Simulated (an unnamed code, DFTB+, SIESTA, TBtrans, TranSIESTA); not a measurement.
# Green-function transport: diisocyanobenzene between two C chains (relaxed at zero bias, lead layers held), part 3 of 6

Which level of theory is enough for the transmission of diisocyanobenzene between two C chains (relaxed at zero bias, lead layers held)? The current runs along the third cell vector; the first and last atoms are layers of the leads.

SIESTA 5.4.2, the unnamed code, TranSIESTA 5.4.2, TBtrans 5.4.2 and DFTB+ 25.1 with libNEGF; PBE, numerical atomic orbitals (DZP), PseudoDojo norm-conserving files converted to PSML; other levels are named step by step (the session's first sound run).

So far, transmission at the Fermi level: step 3 (the same cell by plane waves) 0.610.

### Step 5. Self-consistent junction, 0 V, case PBE, DZP

This step: PBE, numerical atomic orbitals (DZP), PseudoDojo norm-conserving files converted to PSML; open system by non-equilibrium Green functions (TranSIESTA 5.4.2).

System of this step: diisocyanobenzene between two C chains as built, then relaxed. The cell holds 30 atoms: 24 C, 2 N and 4 H. Its edges and angles: a = 10.816 Å, b = 9.000 Å, c = 29.996 Å, α = 90.0°, β = 90.0°, γ = 90.0°. Regions: left electrode layer, 6 atoms (6 C); scattering region, 18 atoms (12 C, 2 N and 4 H); right electrode layer, 6 atoms (6 C). Vacuum lies along a and b. The structure's axis is c.

Now the junction itself. A periodic cycle gives a start, then the density is found from Green functions with open boundaries, summed on a complex contour that starts below the deepest valence shell.

DEV.fdf

```
SystemLabel DEV
NumberOfAtoms 30
NumberOfSpecies 3
%block ChemicalSpeciesLabel
  1 6 C
  2 7 N
  3 1 H
%endblock ChemicalSpeciesLabel
LatticeConstant 1.0 Ang
%block LatticeVectors
  10.816016 0.000000 0.000000
  0.000000 9.000000 0.000000
  0.000000 0.000000 29.995723
%endblock LatticeVectors
AtomicCoordinatesFormat Ang
%block AtomicCoordinatesAndAtomicSpecies
  5.408008 4.500000 0.640000 1
  5.408008 4.500000 1.920000 1
  5.408008 4.500000 3.200000 1
  5.408008 4.500000 4.480000 1
  5.408008 4.500000 5.760000 1
  5.408008 4.500000 7.040000 1
  5.408008 4.500000 8.353635 1
  5.408008 4.500000 9.660385 1
  5.408008 4.499999 10.976126 1
  5.408008 4.499999 12.201990 2
  5.408009 4.499999 13.558008 1
  3.219394 4.499996 13.735765 3
  7.596626 4.500005 13.735764 3
  6.641532 4.500000 14.298170 1
  4.174487 4.499998 14.298172 1
  6.641532 4.499997 15.697554 1
  4.174488 4.500000 15.697556 1
  7.596625 4.499995 16.259959 3
  3.219395 4.500004 16.259962 3
  5.408011 4.499998 16.437721 1
  5.408012 4.499998 17.793696 2
  5.408010 4.499999 19.019651 1
  5.408008 4.500000 20.335314 1
  5.408008 4.500000 21.642092 1
  5.408008 4.500000 22.955723 1
  5.408008 4.500000 24.235723 1
  5.408008 4.500000 25.515723 1
  5.408008 4.500000 26.795723 1
  5.408008 4.500000 28.075723 1
  5.408008 4.500000 29.355723 1
%endblock AtomicCoordinatesAndAtomicSpecies
XC.Functional GGA
XC.Authors PBE
PAO.BasisSize DZP
PAO.EnergyShift 0.01 Ry
PAO.SplitNorm 0.15
Mesh.Cutoff 300 Ry
ElectronicTemperature 300 K
Spin non-polarized
MaxSCFIterations 200
SCF.MustConverge true
SCF.DM.Tolerance 0.002
SCF.H.Tolerance 0.03 eV
TS.SCF.DM.Tolerance 0.0001
TS.SCF.H.Tolerance 2.205e-04 Ry
SCF.Mixer.Method Pulay
SCF.Mixer.Weight 0.1
SCF.Mixer.History 10
WriteMullikenPop 1
%block kgrid.MonkhorstPack
  1 0 0 0.0
  0 1 0 0.0
  0 0 6 0.0
%endblock kgrid.MonkhorstPack
%block TS.Elecs
  Left
  Right
%endblock TS.Elecs
%block TS.Elec.Left
  HS ELEC.TSHS
  DM-init bulk
  chemical-potential Left
  semi-inf-direction -A3
  electrode-position 1
  bulk true
  Eta 0.0001 eV
  Out-of-core true
  tbt.Out-of-core false
%endblock TS.Elec.Left
%block TS.Elec.Right
  HS ELEC.TSHS
  DM-init bulk
  chemical-potential Right
  semi-inf-direction +A3
  electrode-position end -1
  bulk true
  Eta 0.0001 eV
  Out-of-core true
  tbt.Out-of-core false
%endblock TS.Elec.Right
%block TS.ChemPots
  Left
  Right
%endblock TS.ChemPots
%block TS.ChemPot.Left
  mu V/2
  contour.eq
    begin
      C-Left
      T-Left
    end
%endblock TS.ChemPot.Left
%block TS.Contour.C-Left
  part circle
  from -40.0 eV + V/2 to -10 kT + V/2
  points 25
  method g-legendre
%endblock TS.Contour.C-Left
%block TS.Contour.T-Left
  part tail
  from prev to inf
  points 10
  method g-fermi
%endblock TS.Contour.T-Left
%block TS.ChemPot.Right
  mu -V/2
  contour.eq
    begin
      C-Right
      T-Right
    end
%endblock TS.ChemPot.Right
%block TS.Contour.C-Right
  part circle
  from -40.0 eV - V/2 to -10 kT - V/2
  points 25
  method g-legendre
%endblock TS.Contour.C-Right
%block TS.Contour.T-Right
  part tail
  from prev to inf
  points 10
  method g-fermi
%endblock TS.Contour.T-Right
TS.Elecs.Neglect.Principal true
TS.Contours.Eq.Pole 2.5 eV
%block TS.Contours.nEq
  neq
%endblock TS.Contours.nEq
%block TS.Contour.nEq.neq
  part line
  from -|V|/2 - 5 kT to |V|/2 + 5 kT
  delta 0.02 eV
  method mid-rule
%endblock TS.Contour.nEq.neq
SaveElectrostaticPotential true
DM.UseSaveDM true
SolutionMethod transiesta
TS.Voltage 0 eV
TS.SCF.dQ.Converge false
TS.Contours.nEq.Eta 0.005 eV
```

On the command line:

```console
$ OMP_NUM_THREADS=1 mpirun -n 2 siesta DEV.fdf > dzp.scf0.out
```

The log of the run:

```text
[set-up: chosen lines alone; mixer, timer, moment and ruler lines and repeats of a warning are left out throughout]
                           *  WELCOME TO SIESTA  *
reinit: Reading from file DEV.fdf
reinit: System Label: DEV
# WARNING: This information might be incomplete!
siesta: System type = chain
initatomlists: Number of atoms, orbitals, and projectors:     30   358   228
redata: Spin configuration                          = none
redata: Mesh Cutoff                                 =   300.0000 Ry
redata: Max. number of SCF Iter                     =      200
Total number of electrons:   110.000000
siesta: k-grid: Number of k-points = 4
ts: Voltage                                         =    0.0000 Volts
ts: Electronic temperature                          =  300.000000 K
ts: Solution method                                 =    BTD
ts:           >> Electrodes <<
ts: >> Left
ts:   Semi-infinite direction for electrode         = negative wrt. E3
ts:   Chemical shift                                =    0.000000 eV
ts:   Electronic temperature                        =  300.000000 K
ts:   Bulk H, S in electrode region                 =    T
ts: >> Right
ts:   Semi-infinite direction for electrode         = positive wrt. E3
ts:   Chemical shift                                =    0.000000 eV
ts:   Electronic temperature                        =  300.000000 K
ts:   Bulk H, S in electrode region                 =    T
ts:            >> Residual contour <<
ts:    Number of poles                              =   16
ts:          >> Equilibrium contour <<
 Left principal cell is perfect!
 Right principal cell is perfect!
Attempting to read DM, EDM from TSDE file... Failed...
Attempting to read DM from file... Failed...
transiesta: Initialization run using siesta
InitMesh: MESH = 120 x 96 x 320 = 3686400
InitMesh: Mesh cutoff (required, used) =   300.000   314.456 Ry
[...]
iscf     Eharris(eV)        E_KS(eV)     FreeEng(eV)     dDmax    Ef(eV) dHmax(eV)
   scf:    1    -4539.408241    -4522.121150    -4522.162130  1.938602 -5.958665  8.538212
   scf:    2    -4528.822469    -4527.390989    -4527.430548  0.042295 -5.980122  4.422342
   scf:    3    -4528.662375    -4528.050707    -4528.090043  0.011503 -5.811760  3.507861
   scf:    4    -4530.353678    -4529.467332    -4529.506099  0.054058 -5.137650  1.535393
   scf:    5    -4529.779889    -4529.673751    -4529.712294  0.033411 -4.763136  0.409420
   scf:    6    -4529.725792    -4529.714869    -4529.754042  0.008108 -4.722510  0.485049
   scf:    7    -4529.722928    -4529.724192    -4529.763236  0.003142 -4.707869  0.164507
   scf:    8    -4529.724028    -4529.725663    -4529.764689  0.002119 -4.720006  0.164472
   scf:    9    -4529.727579    -4529.726836    -4529.765810  0.001226 -4.722840  0.056885
   scf:   10    -4529.726947    -4529.727012    -4529.765973  0.000837 -4.724277  0.034339
   scf:   11    -4529.727072    -4529.727062    -4529.766036  0.000524 -4.727268  0.004276
SCF Convergence by DM+H criterion
max |DM_out - DM_in|         :     0.0005239443
max |H_out - H_in|      (eV) :     0.0042760892
SCF cycle converged after 11 iterations
[...]
*  WELCOME TO TRANSIESTA  *
[...]
transiesta: Initializing bulk DM in electrodes.
[...]
transiesta: Charge distribution, target =    110.00000
Total charge                  [Q]  :    109.83482
Device                        [D]  :     60.23986
Left                          [E1] :    22.36502
Left                 / device [C1] :     1.61495
Right                         [E2] :    22.36502
Right                / device [C2] :     1.61499
Other                         [O]  :      1.63498
Excess charge                [dQ]  : -1.65182E-01
ts-q:         D        E1        C1        E2        C2         dQ
ts-q:    59.957    22.365     1.563    22.365     1.562 -0.554E+00
[...]
iscf     Eharris(eV)        E_KS(eV)     FreeEng(eV)     dDmax    Ef(eV) dHmax(eV)
ts-scf:    1    -5740.515562    -5748.624916    -5748.624916  0.227595 -4.727268  3.316828
ts-q:    60.892    22.365     1.735    22.365     1.735  0.728E+00
ts-scf:    2    -5783.524988    -5768.183200    -5768.183200  0.532917 -4.727268  4.931309
ts-q:    60.369    22.365     1.691    22.365     1.691  0.116E+00
ts-scf:    3    -5751.669759    -5760.366150    -5760.366150  0.398877 -4.727268  1.153459
ts-q:    60.219    22.365     1.655    22.365     1.655 -0.107E+00
ts-scf:    4    -5753.313038    -5756.929518    -5756.929518  0.092016 -4.727268  0.263403
ts-q:    60.234    22.365     1.658    22.365     1.659 -0.835E-01
ts-scf:    5    -5757.917809    -5757.421126    -5757.421126  0.013426 -4.727268  0.092377
ts-q:    60.261    22.365     1.664    22.365     1.664 -0.460E-01
ts-scf:    6    -5758.922010    -5758.168359    -5758.168359  0.025261 -4.727268  0.248751
ts-q:    60.243    22.365     1.659    22.365     1.661 -0.716E-01
ts-scf:    7    -5757.329696    -5757.754001    -5757.754001  0.012502 -4.727268  0.095695
ts-q:    60.147    22.365     1.635    22.365     1.634 -0.220E+00
ts-scf:    8    -5752.701607    -5755.284319    -5755.284319  0.051186 -4.727268  0.917689
ts-q:    60.260    22.365     1.665    22.365     1.665 -0.452E-01
ts-scf:    9    -5761.172513    -5758.239772    -5758.239772  0.063491 -4.727268  0.246262
ts-q:    60.264    22.365     1.664    22.365     1.664 -0.421E-01
ts-scf:   10    -5758.244235    -5758.241569    -5758.241569  0.002940 -4.727268  0.254520
ts-q:    60.241    22.365     1.663    22.365     1.663 -0.688E-01
ts-scf:   11    -5757.464264    -5757.858233    -5757.858233  0.012111 -4.727268  0.091986
ts-q:    60.244    22.365     1.660    22.365     1.660 -0.696E-01
ts-scf:   12    -5757.730611    -5757.794620    -5757.794620  0.006504 -4.727268  0.071912
ts-q:    60.232    22.365     1.658    22.365     1.658 -0.872E-01
ts-scf:   13    -5757.197985    -5757.499579    -5757.499579  0.007240 -4.727268  0.046108
ts-q:    60.237    22.365     1.659    22.365     1.659 -0.799E-01
ts-scf:   14    -5757.754019    -5757.625683    -5757.625683  0.003205 -4.727268  0.003936
ts-q:    60.237    22.365     1.659    22.365     1.659 -0.805E-01
ts-scf:   15    -5757.606387    -5757.616131    -5757.616131  0.000222 -4.727268  0.000116
ts-q:    60.237    22.365     1.659    22.365     1.659 -0.806E-01
ts-scf:   16    -5757.614888    -5757.615515    -5757.615515  0.000021 -4.727268  0.000301
SCF Convergence by DM+H criterion
max |DM_out - DM_in|         :     0.0000207313
max |H_out - H_in|      (eV) :     0.0003007186
     Q(TS) - Q(dev)          :    -0.0805514194
SCF cycle converged after 16 iterations
[...]
siesta: E_KS(eV) =            -4529.6095
[...]
Max    1.959965    constrained
[...]
Max    0.352768    constrained
[...]
transiesta: Charge distribution, target =    110.00000
Total charge                  [Q]  :    109.91945
Device                        [D]  :     60.23654
Left                          [E1] :    22.36502
Left                 / device [C1] :     1.65893
Right                         [E2] :    22.36502
Right                / device [C2] :     1.65896
Other                         [O]  :      1.63498
Excess charge                [dQ]  : -8.05514E-02
[...]
siesta: Final energy (eV):
siesta:  Band Struct. =   -1484.622051
siesta:       Kinetic =    3071.937593
siesta:       Hartree =    7167.906380
siesta:         Edftu =       0.000000
siesta:       Eso     =       0.000000
siesta:    Ext. field =       0.000000
siesta:         Exch. =   -1446.040212
siesta:         Corr. =    -129.911284
siesta:     Bulk bias =       0.000000
siesta:   Exch.-corr. =   -1575.951496
siesta:  Ion-electron =  -17166.236086
siesta:       Ion-ion =    3972.734091
siesta:       Ekinion =       0.000000
siesta: D3 dispersion =       0.000000
siesta:         Total =   -4529.609518
ts:         E-dN  =       0.000000
ts:     Band Stru =    -888.288833
ts:       Kinetic =    1781.591443
ts:      Ion-elec =  -17103.895933
ts:         Total =   -5757.615515
siesta:         Fermi =      -4.727268
siesta: Atomic forces (eV/Ang):
siesta:      1   -0.000000    0.000000    0.002991
siesta:      2   -0.000000    0.000000    0.010050
siesta:      3   -0.000000   -0.000000   -0.001737
siesta:      4    0.000000   -0.000000   -0.050144
siesta:      5    0.000000   -0.000000    0.149121
siesta:      6    0.000000    0.000000    1.959620
siesta:      7   -0.000000   -0.000000    0.352279
siesta:      8   -0.000000   -0.000001   -0.033142
siesta:      9    0.000001    0.000002    0.074338
siesta:     10   -0.000002    0.000001   -0.177180
siesta:     11    0.000004   -0.000002    0.121009
siesta:     12    0.001652    0.000005    0.021228
siesta:     13   -0.001670   -0.000009    0.021224
siesta:     14   -0.042075    0.000003   -0.056672
siesta:     15    0.042088    0.000002   -0.056680
siesta:     16   -0.041977    0.000004    0.056370
siesta:     17    0.041985   -0.000001    0.056374
siesta:     18   -0.001654    0.000004   -0.021205
siesta:     19    0.001642   -0.000007   -0.021224
siesta:     20   -0.000024    0.000001   -0.121767
siesta:     21    0.000002    0.000001    0.185513
siesta:     22   -0.000002   -0.000000   -0.085212
siesta:     23    0.000002   -0.000001    0.037950
siesta:     24    0.000001   -0.000000   -0.352768
siesta:     25   -0.000001    0.000000   -1.959965
siesta:     26    0.000000    0.000000   -0.149200
siesta:     27   -0.000000    0.000000    0.050114
siesta:     28    0.000000   -0.000000    0.001737
siesta:     29    0.000000   -0.000000   -0.010043
siesta:     30    0.000000   -0.000000   -0.002981
siesta: ----------------------------------------
siesta:    Tot   -0.000030    0.000001   -0.000001
[...]
WARNING: BASIS_ENTHALPY and BASIS_HARRIS_ENTHALPY files are deprecated. They will be removed in future releases.
[...]
Mulliken Atomic Populations:
Atom #   charge [q] valence [e]  Species
     1    -0.000000    4.000000  C
     2     0.000000    4.000000  C
     3     0.000004    3.999996  C
     4    -0.000536    4.000536  C
     5    -0.012917    4.012917  C
     6     0.001473    3.998527  C
     7    -0.039228    4.039228  C
     8    -0.096094    4.096094  C
     9    -0.233642    4.233642  C
    10     0.569183    4.430817  N
    11    -0.124809    4.124809  C
    12    -0.216309    1.216309  H
    13    -0.216309    1.216309  H
    14     0.204737    3.795263  C
    15     0.204738    3.795262  C
    16     0.204740    3.795260  C
    17     0.204740    3.795260  C
    18    -0.216309    1.216309  H
    19    -0.216309    1.216309  H
    20    -0.124828    4.124828  C
    21     0.569109    4.430891  N
    22    -0.233592    4.233592  C
    23    -0.096091    4.096091  C
    24    -0.039209    4.039209  C
    25     0.001454    3.998546  C
    26    -0.012913    4.012913  C
    27    -0.000535    4.000535  C
    28     0.000004    3.999996  C
    29    -0.000000    4.000000  C
    30     0.000000    4.000000  C
--------------------
 Total     0.080551
[...]
dhscf: Vacuum level (max, mean) =   -0.087557   -0.367089 eV
[...]
Job completed
Job completed
```

This step gave:

```
orbitals                         : 358
excess charge of the open region : -0.0806 e
```

The open region is not held to a fixed charge; it ends 0.081 electron under neutrality, which can shift levels.

[end of part 3 of 6]

[Logs are printed without paths, hosts, clocks, repeated set-up lines and the standing remarks that a program may print on its own settings, such as how far it seeks lower states.]

[Hosts, paths, dates, database ids (printed as entryN), source tags and the programs' standing remarks are cut or masked in the printed files.]

[The hand estimate by Mott's formula is printed only where it lies within 25 % of the full integral.]
